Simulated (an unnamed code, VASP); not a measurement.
**Cross-check of Si26HC27 (V_Si-H) between VASP and the unnamed code**

Aim: how closely do two programs agree when they are given the same cell, functional and k mesh? Of the first pair: The structure shown is the start of the unnamed-code relaxation below; VASP solves that cell, so the two are compared at the walk's first step.

Calculated with the unnamed code; plane waves, with VASP 6.6.1 beside it; r2SCAN.

### 1. Starting point

The cell holds 54 atoms: 26 Si, 27 C and 1 H. Its edges and angles: a = 9.242 Å, b = 9.242 Å, c = 9.242 Å, α = 60.0°, β = 60.0°, γ = 60.0°. It derives from SiC (SiC (F-43m)). Nearest the centre at fractional (0.333, 0.667, 0.667): H54 at 0.79 Å, C41 at 1.84 Å, C44 at 1.86 Å, C43 at 1.87 Å, C35 at 1.89 Å, Si26 at 3.03 Å, Si13 at 3.03 Å, Si25 at 3.05 Å. The cell carries charge −2.

Structure file:

```xyz
54
Lattice="0.0000 6.5349 6.5349 6.5349 0.0000 6.5349 6.5349 6.5349 0.0000" Properties=species:S:1:pos:R:3 pbc="T T T"
Si    6.5219    0.0426    6.5122
Si    2.1742    8.6655    6.5205
Si   10.9086    4.4036    6.5340
Si    2.1920    6.5483    8.6670
Si    4.3276    2.1895    2.2175
Si    6.4888    4.3625    2.1599
Si    4.3882    0.0288    4.3825
Si    6.5688    8.6921   10.9215
Si    8.7262   10.8956   10.8434
Si    6.5669    8.6800    2.1977
Si    2.1458    4.3187    2.1796
Si   10.9283    6.5386    8.6796
Si    8.7246    8.6698    4.3786
Si    4.4027    4.3470    4.3398
Si    6.5615    6.5766    4.3637
Si   10.8874    8.6894    6.5787
Si    6.5724    4.3387    6.5070
Si    6.5223    4.4034   10.8793
Si    8.6849    6.5582   10.8575
Si    4.4019    8.6977    4.3422
Si    8.7315   10.8640    6.5724
Si    4.3901    6.5693    6.5209
Si    6.5530    8.7293    6.5786
Si    4.3257    4.3950    8.7050
Si    6.5536    6.5735    8.6876
Si    8.7256    8.6756    8.6827
C     1.0970    1.0459    1.1131
C     3.2983    3.2405    1.0605
C     5.4809    5.4390    1.0542
C     3.3124    1.0946    3.2886
C     5.4127    3.3048    3.2709
C     7.6581    5.4104    3.2768
C     5.4935    1.1037    5.4425
C     7.5837    3.2394    5.4366
C     9.7666    5.4108    5.4470
C     1.0837    3.2764    3.3163
C     3.3043    5.4340    3.2358
C     5.4906    7.6342    3.2870
C     3.2588    3.2821    5.4928
C     5.4164    5.4182    5.4754
C     7.6344    7.6023    5.4896
C     5.4482    3.3106    7.5989
C     7.6702    5.4271    7.6286
C     9.8198    7.6134    7.5784
C     1.0955    5.4337    5.4939
C     3.3128    7.6104    5.4618
C     5.4263    9.8032    5.4918
C     3.2896    5.4035    7.6389
C     5.4854    7.6491    7.6067
C     7.6682    9.7897    7.6044
C     5.4516    5.4609    9.7550
C     7.6034    7.6318    9.7575
C     9.7635    9.7991    9.8337
H     8.2294    6.9999    6.1196
```

### 2. The unnamed code: relaxation, r2SCAN

The unnamed code runs on its PAW soft_1 files.

The two programs are compared at the cell with which this relaxation starts, whose forces are those of its first step.

File input.yaml:

```yaml
crystal:
  lattice:
    - [0.0, 2.17829624, 2.17829624]
    - [2.17829624, 0.0, 2.17829624]
    - [2.17829624, 2.17829624, 0.0]
  atoms:
    - { symbol: Si, position: [0.0, 0.0, 0.0] }
    - { symbol: C, position: [0.25, 0.25, 0.25] }
  supercell: [3, 3, 3]
  defects:
    - { vacancy: 34 }
    - { interstitial: { symbol: H, position: [0.368113, 0.562328, 0.701446] } }
total_charge: -2
basis:
  ecutwfc: 500
  xc_grid: 2
hamiltonian:
  xc: r2scan
  pseudopotentials: { kind: paw, paw: { folder: soft_1 } }
kpoints:
  mp_grid: { grid: [2, 2, 2], shift: [0.5, 0.5, 0.5] }
magnetization:
  spin_polarized: true
  initial_magnetization: 1
  spin_locking: { lock_magnetization: hard }
scf:
  occupations: { method: fixed }
  max_iter: 60
output:
  forces: true
  charged_corrections:
    epsilon: 7.06
    static_epsilon: 10.43
    defect_position: [0.333333, 0.666667, 0.666667]
relax:
  f_tol: 0.02
  max_steps: 80
  random_displacement: { amplitude: 0.05, seed: 3635 }
checkpoint:
  write: "../qm2_M1.relax.run"
  compress: false
  write_wavefunctions: true
  write_every: 100000
```

On the command line:

```bash
> dft run input.yaml --threads 4 --pin off --max-ram 7536MiB --backend cpu --events-out ev --progress --plain --runs-dir out
```

Numbers of over 12 decimals in the logs are rounded to 6 here.

The log of the run:

```text
Warning: This run holds its total moment fixed (magnetization.spin_locking.lock_magnetization: hard) and mixes its density by anderson or broyden (scf.mixing.algorithm, typed or taken by auto). Slabs with a fixed moment have converged under broyden above another state at the same moment, at the default mixing steps and at smaller ones, and under scf.lower_state_search: standard, light or off a state that such a mixer [...]
Engine: dft, aarch64-unknown-linux-gnu
Pseudopotentials: kind: paw
Pseudopotential: Si, paw, valence charge 4, recommended cutoff 500 eV (meta_gga), soft_1/Si.paw
Pseudopotential: C, paw, valence charge 4, recommended cutoff 500 eV (meta_gga), soft_1/C.paw
Pseudopotential: H, paw, valence charge 1, recommended cutoff 500 eV (meta_gga), soft_1/H.paw
Functional definition: r2SCAN
  parameter k0 = 0.174
  parameter k1 = 0.065
  parameter a1 = 4.9479
  exchange = r2scan_x(k0 = k0, k1 = k1, a1 = a1)
  correlation = r2scan_c
Crystal: 54 atoms, lattice volume = 558.142 Å³
Basis set: ecut = 500 eV, 14163 PW (Γ), exchange–correlation on 144×144×144 points (8 copies of the dense FFT grid, shifted against one another)
Bands: 162, of which v1, the nominal top of the filled ones, is band 108 counted from 1 (107 counted from 0)
Symmetry: 1 space group operations
k-points: 4 of 8 (time reversal used)
Non-local potential: Si, projectors of the file, l = 0: 2, l = 1: 2, l = 2: 1
Non-local potential: C, projectors of the file, l = 0: 2, l = 1: 2, l = 2: 1
Non-local potential: H, projectors of the file, l = 0: 2, l = 1: 1
PAW form: soft (Blöchl's): semilocal exchange-correlation on the pseudo side does not see the compensation charge
PAW frozen core: Si, regenerated for the run's functional (the file was generated under x = pbe(κ = 0.804, μ = 0.219515), c = pbe(β = 0.066725))
PAW frozen core: C, regenerated for the run's functional (the file was generated under x = pbe(κ = 0.804, μ = 0.219515), c = pbe(β = 0.066725))
PAW one-centre angular grid: Si, 302 points (default); XC on 160 Gauss nodes
PAW one-centre angular grid: C, 302 points (default); XC on 219 of its mesh's 2255 points in the sphere
PAW one-centre angular grid: H, 302 points (default); XC on 160 Gauss nodes
Initial density: superposition of atomic densities (chi_scale 0.1, normalization cell)
Starting moments: Σ|m| = 1 μB on 54 of 54 sites
Initial wavefunctions: pseudopotential atomic-orbital guess
Functional: x = r2scan, c = r2scan; τ floored in thin density (d = 2e-4 eV/Å³)
SCF iter   1: F=—  HF=-23447.838478 eV  |F-HF|=—  |Δ(HF+E_count)|=         —  Δρ=7.05e-2 (↑7.05e-2 ↓6.94e-2)  dr2=1.36e2  dr2_τ=3.67e0  dr2_m=1.33e-1  M=1.000 μB ∫|m|=1.012 μB  β_m=1.20  ethr=3.10e-3  ⟨swp⟩=5.0  Hψ=4521  notcnv=0  defer=408
preconditioner: auto → Resta (q_TF=auto, 2.327 Å⁻¹)  ε∞=3.9  [insulator: Δε(μ)=0.225 eV  Ē_g=13.578 eV  n_scr=112 (ndim 8)  ℏωp=23.0 eV  f_vac=0.000  ε∞_Penn≈3.9]
spin=Collinear: Resta preconditioning applied to the charge; magnetization (m = ρ↑ − ρ↓) channel mixes plain (no charge-response kernel on spin).
SCF iter   2: F=—  HF=-23421.900830 eV  |F-HF|=—  |Δ(HF+E_count)|=    2.59e1  Δρ=4.10e-2 (↑4.10e-2 ↓4.09e-2)  dr2=4.48e1  dr2_τ=1.83e-1  dr2_m=4.22e-3  M=1.000 μB ∫|m|=1.150 μB  β_m=1.20  ethr=3.10e-3  ⟨swp⟩=3.0  Hψ=2273  notcnv=0  defer=414  κ⁻¹=1.0e0(r=1)
SCF iter   3: F=—  HF=-23413.683218 eV  |F-HF|=—  |Δ(HF+E_count)|=    8.22e0  Δρ=1.58e-2 (↑1.58e-2 ↓1.57e-2)  dr2=3.83e0  dr2_τ=1.82e-2  dr2_m=4.94e-3  M=1.000 μB ∫|m|=1.249 μB  β_m=1.20  ethr=3.10e-3  ⟨swp⟩=3.0  Hψ=2063  notcnv=0  defer=414  κ⁻¹=6.3e-2(r=2)
SCF iter   4: F=—  HF=-23414.057577 eV  |F-HF|=—  |Δ(HF+E_count)|=   3.74e-1  Δρ=1.04e-2 (↑1.03e-2 ↓1.04e-2)  dr2=1.37e0  dr2_τ=7.45e-3  dr2_m=9.34e-4  M=1.000 μB ∫|m|=1.216 μB  β_m=1.20  ethr=1.78e-3  ⟨swp⟩=2.9  Hψ=1848  notcnv=0  defer=417  κ⁻¹=3.9e-3(r=3)
SCF iter   5: F=—  HF=-23414.271716 eV  |F-HF|=—  |Δ(HF+E_count)|=   2.14e-1  Δρ=1.65e-3 (↑1.65e-3 ↓1.56e-3)  dr2=4.02e-2  dr2_τ=6.73e-4  dr2_m=2.49e-3  M=1.000 μB ∫|m|=1.158 μB  β_m=1.20  ethr=6.36e-4  ⟨swp⟩=2.9  Hψ=1718  notcnv=0  defer=415  κ⁻¹=2.6e-4(r=4)
SCF iter   6: F=—  HF=-23414.280829 eV  |F-HF|=—  |Δ(HF+E_count)|=   9.11e-3  Δρ=9.66e-4 (↑8.31e-4 ↓9.66e-4)  dr2=1.58e-2  dr2_τ=1.09e-4  dr2_m=3.38e-4  M=1.000 μB ∫|m|=1.180 μB  β_m=1.20  ethr=1.87e-5  ⟨swp⟩=2.5  Hψ=1829  notcnv=0  defer=420  κ⁻¹=1.1e-4(r=5)
[...]
k-point 2 ↑: bands = [... 104 lower, 8.4409, 8.6265, 9.9297, 9.9631, 11.3108, 12.5001, 12.5413, 13.1192, ... 50 higher]
  k-point 3 ↓: bands = [... 104 lower, 8.6763, 9.4259, 10.1209, 10.6484, 11.3335, 12.5363, 12.5469, 13.1268, ... 50 higher]
--- Relaxed structure (6 steps of the walk, 6 accepted, 0 SCFs on fresh bases) ---
  F+E_penalty+E_count = -23416.76934875 eV   max|allowed force component| = 8.148e-3 eV/Å
  atoms:
    - { symbol: Si, position: [3.920209895331217e-5, 0.000171481, -0.000358788] }
    - { symbol: C, position: [0.082536, 0.084415, 0.083805] }
    - { symbol: Si, position: [-0.000127648, 0.000320609, 0.334528] }
    - { symbol: C, position: [0.082380, 0.084915, 0.417066] }
    - { symbol: Si, position: [0.00188995, -0.00437802, 0.668536] }
    - { symbol: C, position: [0.082647, 0.084598, 0.750235] }
    - { symbol: Si, position: [-0.000195981, 0.334970, -0.00014762] }
    - { symbol: C, position: [0.082768, 0.417932, 0.083797] }
    - { symbol: Si, position: [-0.00096087, 0.334341, 0.333677] }
    - { symbol: C, position: [0.082458, 0.417959, 0.417107] }
    - { symbol: Si, position: [-0.000905107, 0.334086, 0.667658] }
    - { symbol: C, position: [0.082669, 0.417972, 0.750132] }
    - { symbol: Si, position: [0.00202596, 0.669686, -0.00521548] }
    - { symbol: C, position: [0.082688, 0.750882, 0.083924] }
    - { symbol: Si, position: [-0.0012368, 0.668721, 0.333375] }
    - { symbol: C, position: [0.082344, 0.750982, 0.417037] }
    - { symbol: Si, position: [0.00111246, 0.669836, 0.668168] }
    - { symbol: C, position: [0.065209, 0.756956, 0.755795] }
    - { symbol: Si, position: [0.334007, -8.722653147102966e-5, 0.000214661] }
    - { symbol: C, position: [0.415250, 0.085756, 0.083740] }
    - { symbol: Si, position: [0.333763, -0.00413513, 0.336518] }
    - { symbol: C, position: [0.415583, 0.084619, 0.417304] }
    - { symbol: Si, position: [0.334501, -0.00578873, 0.669179] }
    - { symbol: C, position: [0.415158, 0.085926, 0.749831] }
    - { symbol: Si, position: [0.333101, 0.334019, 8.424703201720396e-5] }
    - { symbol: C, position: [0.415622, 0.417907, 0.083940] }
    - { symbol: Si, position: [0.332992, 0.334105, 0.333736] }
    - { symbol: C, position: [0.415463, 0.417964, 0.417351] }
    - { symbol: Si, position: [0.332950, 0.333937, 0.667655] }
    - { symbol: C, position: [0.419345, 0.407358, 0.753963] }
    - { symbol: Si, position: [0.334297, 0.670124, -0.00607115] }
    - { symbol: C, position: [0.414836, 0.749786, 0.085003] }
    - { symbol: Si, position: [0.333371, 0.669749, 0.335793] }
    - { symbol: C, position: [0.421300, 0.757072, 0.399528] }
    - { symbol: C, position: [0.421429, 0.756292, 0.755991] }
    - { symbol: Si, position: [0.665667, 0.000100713, 0.000313317] }
    - { symbol: C, position: [0.749247, 0.084336, 0.083910] }
    - { symbol: Si, position: [0.665009, 0.00017954, 0.334683] }
    - { symbol: C, position: [0.749135, 0.084416, 0.417218] }
    - { symbol: Si, position: [0.665558, -0.000110536, 0.668707] }
    - { symbol: C, position: [0.749068, 0.085773, 0.749917] }
    - { symbol: Si, position: [0.665295, 0.334907, -6.173956743737996e-5] }
    - { symbol: C, position: [0.749201, 0.417797, 0.083874] }
    - { symbol: Si, position: [0.665206, 0.334966, 0.334460] }
    - { symbol: C, position: [0.749155, 0.417917, 0.417443] }
    - { symbol: Si, position: [0.665450, 0.333995, 0.667783] }
    - { symbol: C, position: [0.749303, 0.417901, 0.750277] }
    - { symbol: Si, position: [0.665126, 0.669497, -0.000232572] }
    - { symbol: C, position: [0.750166, 0.749912, 0.084848] }
    - { symbol: Si, position: [0.660405, 0.669600, 0.336621] }
    - { symbol: C, position: [0.749307, 0.750881, 0.417345] }
    - { symbol: Si, position: [0.659345, 0.670125, 0.668978] }
    - { symbol: C, position: [0.750349, 0.749765, 0.749492] }
    - { symbol: H, position: [0.371245, 0.552557, 0.706142] }
```

Wall time 6.1 min (4 threads of Arm Neoverse V1, shared host); peak memory 3.2 GiB.

In the SCF lines HF is the Harris–Foulkes energy and dr2 the Hartree energy of the density residual, in eV; the loop may stop once dr2 is under the threshold and the program's other checks hold. Hψ counts applications of the Hamiltonian.

### 3. VASP: single point, r2SCAN, start cell, pair 1

The same cell, functional and mesh now go to VASP, with its own data sets.

Lines of VASP's logs that name or quote its potential files are left out.

File INCAR:

```
SYSTEM = Si26HC27
PREC = Accurate
ENCUT = 580
EDIFF = 1E-06
NELM = 200
ISMEAR = 0
SIGMA = 0.01
LREAL = Auto
ALGO = Normal
METAGGA = R2SCAN
LASPH = .TRUE.
NELECT = 215
NBANDS = 152
ISPIN = 2
MAGMOM = -0 -0 -0 -0 -0 -0 0 -0 -0 -0 -0 -0 0 -0 0 0 -0 -0 -0 -0 -0 -0 0 -0 0 0 0 0 0 0 0 0 0 0 0.17 0.01 0 0.01 0 0 0 0.03 0.18 0.11 0 0 0.01 -0 0 0 0.04 0 0.03 -0
LORBIT = 11
LWAVE = .FALSE.
LCHARG = .FALSE.
ISIF = 2
ISYM = 0
NUPDOWN = 1
GGA_COMPAT = .FALSE.
LMIXTAU = .TRUE.
KPAR = 4
```

File POSCAR:

```
Si26HC27
1.0
    0.0000000000      6.5348887282      6.5348887282
    6.5348887282      0.0000000000      6.5348887282
    6.5348887282      6.5348887282      0.0000000000
Si C H
26 27 1
Direct
    0.0025149625      0.9940096914      0.0040061891
    0.9955609803      0.0022392883      0.3304707379
    0.0022166407      0.9976545125      0.6716361491
    0.9964467643      0.3298180106      0.0056051452
    0.0060723299      0.3332544884      0.3289763743
    0.0025708930      0.3279491953      0.6649922716
    0.0017690431      0.6688691547      0.0026334802
    0.9980900210      0.6731778739      0.3320107794
    0.9956361920      0.6636706730      0.6716579551
    0.3298300996      0.0064694292      0.9984302717
    0.3330196719      0.0005114854      0.3278417719
    0.3282306844      0.9999628150      0.6723425880
    0.3308229244      0.3392157223      0.9958694017
    0.3277823218      0.3363079452      0.3374107948
    0.3350309532      0.3327176774      0.6713551190
    0.3351751791      0.6715226047      0.9945135256
    0.3269684594      0.6687712189      0.3369677116
    0.6702826448      0.9945225540      0.0035510169
    0.6680130575      0.9934499267      0.3355568995
    0.6609184455      0.0035534652      0.6700514243
    0.6660306213      0.3397106045      0.9964271771
    0.6656619081      0.3321910426      0.3395992789
    0.6698579244      0.3368296067      0.6659470698
    0.6713437952      0.6607325969      0.0012038461
    0.6662310838      0.6631878797      0.3396830600
    0.6605038249      0.6681614916      0.6670730262
    0.0812558594      0.0890691524      0.0787991994
    0.0767174501      0.0855636604      0.4191597002
    0.0774577076      0.0838648557      0.7548465942
    0.0819334532      0.4213070971      0.0855729949
    0.0889834585      0.4115416669      0.4167304316
    0.0787373009      0.4226974039      0.7491892676
    0.0805515628      0.7522926104      0.0883437384
    0.0835780872      0.7483574248      0.4121307358
    0.0834943826      0.7500284555      0.7444970683
    0.4215116147      0.0859683345      0.0798664708
    0.4105245111      0.0846318924      0.4210119123
    0.4155063862      0.0874806020      0.7527216154
    0.4220423812      0.4184885334      0.0801935613
    0.4190753835      0.4187968784      0.4100440132
    0.4175687779      0.4224727635      0.7457751314
    0.4178577652      0.7449615751      0.0887451989
    0.4120562127      0.7553065867      0.4184261758
    0.4110246726      0.7486614851      0.7540165877
    0.7522805979      0.0884171137      0.0792161920
    0.7467192944      0.0890745848      0.4178642688
    0.7550825584      0.0852965556      0.7450569860
    0.7462064318      0.4227343594      0.0806555432
    0.7475557279      0.4164509318      0.4229456101
    0.7441476362      0.4195137995      0.7539181163
    0.7470912211      0.7456703859      0.0885552951
    0.7487398338      0.7443948478      0.4191071362
    0.7551206616      0.7496769576      0.7443835239
    0.3741450852      0.5622997809      0.6970075068
```

File KPOINTS:

```
Points of the shifted mesh
8
Reciprocal
 0.2500000000  0.2500000000  0.2500000000 1
 0.2500000000  0.2500000000  0.7500000000 1
 0.2500000000  0.7500000000  0.2500000000 1
 0.2500000000  0.7500000000  0.7500000000 1
 0.7500000000  0.2500000000  0.2500000000 1
 0.7500000000  0.2500000000  0.7500000000 1
 0.7500000000  0.7500000000  0.2500000000 1
 0.7500000000  0.7500000000  0.7500000000 1
```

The projector-augmented-wave data sets are Si, C and H (PBE family, release 64).

On the command line:

```bash
> mpirun -np 8 vasp_std
```

The log of the run:

```text
[banner, memory and clock lines left out]
running    8 mpi-ranks, on    1 nodes
[...]
|                                                                             |
|           W    W    AA    RRRRR   N    N  II  N    N   GGGG   !!!           |
|           W    W   A  A   R    R  NN   N  II  NN   N  G    G  !!!           |
|           W    W  A    A  R    R  N N  N  II  N N  N  G       !!!           |
|           W WW W  AAAAAA  RRRRR   N  N N  II  N  N N  G  GGG   !            |
|           WW  WW  A    A  R   R   N   NN  II  N   NN  G    G                |
|           W    W  A    A  R    R  N    N  II  N    N   GGGG   !!!           |
|                                                                             |
|     For optimal performance we recommend to set                             |
|       NCORE = 2 up to number-of-cores-per-socket                            |
|     NCORE specifies how many cores store one orbital (NPAR=cpu/NCORE).      |
|     This setting can greatly improve the performance of VASP for DFT.       |
[...]
DAV:   5    -0.573213590991E+03   -0.40173E-01   -0.40120E-01  6032   0.144E+00BRMIX: very serious problems
 the old and the new charge density differ
 old charge density:   213.00000 new  215.00000
BRMIX: very serious problems
 the old and the new charge density differ
 old charge density:   213.00000 new  215.00000
BRMIX: very serious problems
 the old and the new charge density differ
 old charge density:   213.00000 new  215.00000
BRMIX: very serious problems
 the old and the new charge density differ
 old charge density:   213.00000 new  215.00000
    0.475E+01
DAV:   6    -0.510359371919E+03    0.62854E+02   -0.14683E+02  5600   0.232E+01    0.269E+01
DAV:   7    -0.483670786858E+03    0.26689E+02   -0.11455E+01  5664   0.833E+00    0.109E+01
DAV:   8    -0.487579415968E+03   -0.39086E+01   -0.13073E+01  5672   0.874E+00    0.601E+00
DAV:   9    -0.489406848419E+03   -0.18274E+01   -0.31344E+00  5464   0.512E+00    0.216E+00
[...]
DAV:  19    -0.490782348864E+03   -0.54677E-05   -0.10711E-05  5640   0.776E-03    0.112E-02
DAV:  20    -0.490782352290E+03   -0.34260E-05   -0.29045E-06  3616   0.449E-03    0.579E-03
DAV:  21    -0.490782352515E+03   -0.22433E-06   -0.68748E-07  3176   0.249E-03
   1 F= -.49078235E+03 E0= -.49078235E+03  d E =-.341232E-27  mag=     1.0000
```

From OUTCAR (step 3):

```text
  FREE ENERGIE OF THE ION-ELECTRON SYSTEM (eV)
  ---------------------------------------------------
  free  energy   TOTEN  =      -490.7823525147 eV

  energy  without entropy=     -490.7823525147  energy(sigma->0) =     -490.78235251

 magnetization (x)
# of ion       s       p       d       tot
------------------------------------------
    1       -0.000  -0.000   0.000  -0.000
    2       -0.000  -0.000   0.000  -0.000
    3       -0.002  -0.003   0.000  -0.005
    4       -0.000  -0.000   0.000  -0.000
    5       -0.000  -0.001   0.000  -0.001
    6       -0.000  -0.000   0.000  -0.001
    7       -0.001  -0.001   0.000  -0.002
    8       -0.000  -0.001   0.000  -0.001
    9       -0.001  -0.002   0.000  -0.003
   10       -0.000  -0.001   0.000  -0.001
   11       -0.002  -0.004   0.000  -0.006
   12       -0.001  -0.002   0.000  -0.002
   13        0.000   0.001   0.000   0.002
[...]
--------------------------------------------------
tot          0.057   0.501   0.000   0.558
```

The cell is charged against a uniform background.

The run ends at a pressure of 6.57 GPa, with forces up to 3.1 eV/Å.

### 4. Differences

Known differences besides the potentials themselves: VASP starts from the moments at which the unnamed code ended; VASP keeps PBE cores, the unnamed code makes them for the functional; fixed occupations in the unnamed code, narrow Gaussian smearing in VASP; the cutoff is 500 eV in the unnamed code and 580 eV in VASP (PREC = Accurate, projectors in real space). Total energies have different zeros and are not compared.

Forces on 8 of the 54 atoms, those with the largest forces and the largest differences (eV/Å; atoms numbered as in POSCAR):

| atom | unnamed code x, y, z | VASP x, y, z |
| --- | --- | --- |
| Si7 | -1.558, -1.825, 0.847 | -1.559, -1.817, 0.845 |
| Si9 | 0.363, 0.356, 2.634 | 0.368, 0.356, 2.624 |
| Si14 | -1.967, 0.824, 1.220 | -1.960, 0.821, 1.215 |
| Si25 | 0.873, -1.863, -1.410 | 0.863, -1.840, -1.395 |
| C35 | 2.011, -0.259, -1.286 | 2.008, -0.262, -1.283 |
| C41 | -1.579, 1.866, -1.817 | -1.621, 1.903, -1.858 |
| C44 | 1.076, 0.610, 2.140 | 1.073, 0.610, 2.140 |
| H54 | 0.722, -0.723, 0.616 | 0.760, -0.757, 0.651 |

The forces differ by 9.2 meV/Å r.m.s., which is 0.9 % of the r.m.s. force of 1.010 eV/Å (both taken over all components). Moments aren't recorded for both runs of this pair, so they may hold unlike magnetic states. The cell carries a charge of -2 e against a uniform background, so its pressure also hangs on how the neutralising background is counted, and in a defect's cell a gap may be the spacing between its levels.

### 5. The unnamed code: relaxation, r2SCAN

This run makes the geometry at which the two programs are then compared.

The structure compared here is the end of the unnamed-code relaxation.

This is the run of step 2 again, met here at its other cell.

(Part 1 of 2 ends here.)

[Lines on the potential files, build, host, timing and source positions are cut from VASP's logs without a mark.]

[Logs are printed without paths, hosts, clocks, repeated set-up lines and the standing remarks that a program may print on its own settings, such as how far it seeks lower states.]

[Hosts, paths, dates, database ids (printed as entryN), source tags and the programs' standing remarks are cut or masked in the printed files.]

[VASP runs that did not converge can be left out without a line of their own.]
